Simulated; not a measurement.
Calculated electric field gradients for Bi2S3 with one atom moved

The cell is an entry of the Crystallography Open Database (COD), relaxed with PBE at fixed cell and then changed (atom 20 (S) moved by 0.15 Å).

```
CELL_PARAMETERS angstrom
11.34500 0.00000 0.00000
0.00000 3.99400 0.00000
0.00000 0.00000 11.19300
ATOMIC_POSITIONS crystal
Bi 0.48665 0.25000 0.32507
Bi 0.01335 0.75000 0.82507
Bi 0.98665 0.25000 0.17493
Bi 0.51335 0.75000 0.67493
Bi 0.33875 0.75000 0.03200
Bi 0.16125 0.25000 0.53200
Bi 0.83875 0.75000 0.46800
Bi 0.66125 0.25000 0.96800
S 0.28446 0.25000 0.19216
S 0.21554 0.75000 0.69216
S 0.78446 0.25000 0.30784
S 0.71554 0.75000 0.80784
S 0.54977 0.75000 0.12916
S 0.95023 0.25000 0.62916
S 0.04977 0.75000 0.37084
S 0.45023 0.25000 0.87084
S 0.37796 0.75000 0.44378
S 0.12204 0.25000 0.94378
S 0.87796 0.75000 0.05622
S 0.63526 0.25000 0.55622
```

Sites (sets of like atoms) are named by element and the number of their first atom in this list.

Computed with an electronic-structure code: DFT, PBE, plane waves and PAW, scalar-relativistic, 420 eV cutoff, Γ-centred 3×7×3 k-points, Fermi–Dirac smearing 0.02 eV.

Conventions: |V_zz| ≥ |V_yy| ≥ |V_xx|, η = (V_xx − V_yy)/V_zz, C_Q = eQV_zz/h. Directions are in the Cartesian axes of the cell vectors above, for the atom listed; none is given where the gradient is under 0.02 or η is above 0.95.

```json
{"site": "Bi1", "first atom": "1", "first shell": "7 S at 2.70–3.38 Å", "V_zz (10²¹ V/m²)": "-7.77", "η": "0.98", "direction of V_zz (x, y, z)": "–"}
{"site": "Bi2", "first atom": "2", "first shell": "7 S at 2.70–3.38 Å", "V_zz (10²¹ V/m²)": "7.45", "η": "0.99", "direction of V_zz (x, y, z)": "–"}
{"site": "Bi3", "first atom": "3", "first shell": "7 S at 2.70–3.38 Å", "V_zz (10²¹ V/m²)": "-8.70", "η": "0.84", "direction of V_zz (x, y, z)": "1.00 0.00 -0.02"}
{"site": "Bi4", "first atom": "4", "first shell": "7 S at 2.73–3.38 Å", "V_zz (10²¹ V/m²)": "-9.29", "η": "0.55", "direction of V_zz (x, y, z)": "0.99 0.00 0.17"}
{"site": "Bi5", "first atom": "5", "first shell": "7 S at 2.63–3.32 Å", "V_zz (10²¹ V/m²)": "-20.1", "η": "0.08", "direction of V_zz (x, y, z)": "0.71 0.00 0.70"}
{"site": "Bi6", "first atom": "6", "first shell": "7 S at 2.63–3.32 Å", "V_zz (10²¹ V/m²)": "-20.4", "η": "0.07", "direction of V_zz (x, y, z)": "0.72 0.00 -0.69"}
{"site": "Bi7", "first atom": "7", "first shell": "7 S at 2.63–3.21 Å", "V_zz (10²¹ V/m²)": "-19.24", "η": "0.07", "direction of V_zz (x, y, z)": "-0.71 0.00 0.71"}
{"site": "Bi8", "first atom": "8", "first shell": "7 S at 2.63–3.32 Å", "V_zz (10²¹ V/m²)": "-18.15", "η": "0.11", "direction of V_zz (x, y, z)": "0.68 0.00 0.73"}
{"site": "S9", "first atom": "9", "first shell": "3 Bi at 2.73–2.75 Å", "V_zz (10²¹ V/m²)": "-2.79", "η": "0.33", "direction of V_zz (x, y, z)": "0.90 0.00 -0.44"}
{"site": "S10", "first atom": "10", "first shell": "3 Bi at 2.73–2.75 Å", "V_zz (10²¹ V/m²)": "-2.61", "η": "0.35", "direction of V_zz (x, y, z)": "0.89 0.00 0.45"}
{"site": "S11", "first atom": "11", "first shell": "3 Bi at 2.73–2.75 Å", "V_zz (10²¹ V/m²)": "-2.67", "η": "0.42", "direction of V_zz (x, y, z)": "0.88 0.00 0.48"}
{"site": "S12", "first atom": "12", "first shell": "3 Bi at 2.73–2.75 Å", "V_zz (10²¹ V/m²)": "-2.65", "η": "0.31", "direction of V_zz (x, y, z)": "0.89 0.00 -0.45"}
{"site": "S13", "first atom": "13", "first shell": "5 Bi at 2.63–3.05 Å", "V_zz (10²¹ V/m²)": "4.21", "η": "0.94", "direction of V_zz (x, y, z)": "0.93 0.00 0.36"}
{"site": "S14", "first atom": "14", "first shell": "5 Bi at 2.63–3.05 Å", "V_zz (10²¹ V/m²)": "4.41", "η": "0.88", "direction of V_zz (x, y, z)": "0.93 0.00 -0.36"}
{"site": "S15", "first atom": "15", "first shell": "5 Bi at 2.63–3.05 Å", "V_zz (10²¹ V/m²)": "-3.81", "η": "0.90", "direction of V_zz (x, y, z)": "0.00 1.00 0.00"}
{"site": "S16", "first atom": "16", "first shell": "5 Bi at 2.63–3.05 Å", "V_zz (10²¹ V/m²)": "-3.93", "η": "0.90", "direction of V_zz (x, y, z)": "0.00 1.00 0.00"}
{"site": "S17", "first atom": "17", "first shell": "5 Bi at 2.70–3.32 Å", "V_zz (10²¹ V/m²)": "-8.57", "η": "0.21", "direction of V_zz (x, y, z)": "0.78 0.00 0.62"}
{"site": "S18", "first atom": "18", "first shell": "5 Bi at 2.70–3.32 Å", "V_zz (10²¹ V/m²)": "-8.92", "η": "0.16", "direction of V_zz (x, y, z)": "0.78 0.00 -0.63"}
{"site": "S19", "first atom": "19", "first shell": "5 Bi at 2.70–3.32 Å", "V_zz (10²¹ V/m²)": "-8.84", "η": "0.16", "direction of V_zz (x, y, z)": "0.78 0.00 -0.63"}
{"site": "S20", "first atom": "20", "first shell": "5 Bi at 2.77–3.21 Å", "V_zz (10²¹ V/m²)": "-9.17", "η": "0.06", "direction of V_zz (x, y, z)": "0.70 0.00 0.72"}
```

At S9, S10, S11 and S12 V_zz stands upright on the plane through its three neighbours (within 2°) in each case.

Spin–orbit coupling is left out, which by the program's warning shifts gradients at and beside heavy atoms such as Bi by some per cent, and by up to a factor of two. The atoms aren't relaxed after the move (largest force 0.8 eV/Å). Where η is near 1 the sign of V_zz means little.

Timing: the run behind this (20 atoms in its input) took 2.5 min (wall time) on 2 threads of Intel Xeon at 2.5 GHz (Skylake/Cascade Lake), with a peak memory of 1.5 GiB. The command was `dft run input.yaml --threads 2 --pin off --max-ram 5120MiB --backend cpu --events-out ev --progress --plain --runs-dir out`. The host was shared, and the program was a development build.
